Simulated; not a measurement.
Relaxed sheet of SiSnF$_{2}$ (a trial structure of the chair type), cell area A = 17.096 Å²:

```
CELL_PARAMETERS angstrom
4.44310 0.00000 0.00000
-2.22155 3.84784 0.00000
0.00000 0.00000 32.00000
ATOMIC_POSITIONS crystal
Si 0.33333 0.66667 0.51067
Sn 0.66667 0.33333 0.48976
F 0.33333 0.66667 0.56184
F 0.66667 0.33333 0.42898
```

Theory: DFT PBE+D3(BJ), scalar-relativistic, plane waves, PAW. Cutoff 420 eV; k points 9×9×1 on the computed 4-atom cell (Γ-centred); Gaussian smearing, width 0.02 eV; no spin polarisation. The sheet is isolated along c (Coulomb cut-off).

Under strain along x with y held, atoms relaxed, stress positive in compression; ΔE is the free energy at this smearing, of which the stress is the derivative:

| strain (%) | σxx (N/m) | σyy (N/m) | ΔE (meV/cell) | thickness (Å) |
| --- | --- | --- | --- | --- |
| -2 | 0.707 | 0.181 | 7.41 | 4.267 |
| +2 | -0.615 | -0.146 | 6.74 | 4.237 |

Task: Which in-plane elastic constants follow from the stresses?

Result: Central differences over Δε = 0.04 give C11 = 33.1 N/m from the stress along the strain and C12 = 8.2 N/m from the stress across it. The sheet is hexagonal, so C22 = C11: Poisson's ratio is C12/C11 = 0.25, Young's modulus (C11² − C12²)/C11 = 31 N/m and the shear modulus (C11 − C12)/2 = 12.4 N/m.

Task: Do the energies agree?

Result: The second difference [ΔE(−ε) + ΔE(+ε)]/(A·ε²) = (7.41 + 6.74) meV/(17.096 Å² × 0.0004) × 16.02 N/m per eV/Å² = 33.1 N/m should equal C11 = 33.1 N/m; they differ by 0.3 %, so the two routes agree. The stress in compression and in tension differ in size because of the third-order constants.

Task: The unstrained thickness between the outer atoms is 4.252 Å. How does it respond?

Result: d ln t/dε = (4.237 − 4.267)/(4.252 × 0.04) = -0.18: the sheet thins as it is stretched, as its bonds turn towards the plane.

Wall times with 4 atoms in the input, where recorded: PBE+D3(BJ) cell relaxation, 70 s; PBE+D3(BJ) relaxation (3 runs), 3.1 to 3.3 min each. They ran on one thread (processor not recorded). Each time covers all that its run computed. The program was a development build.
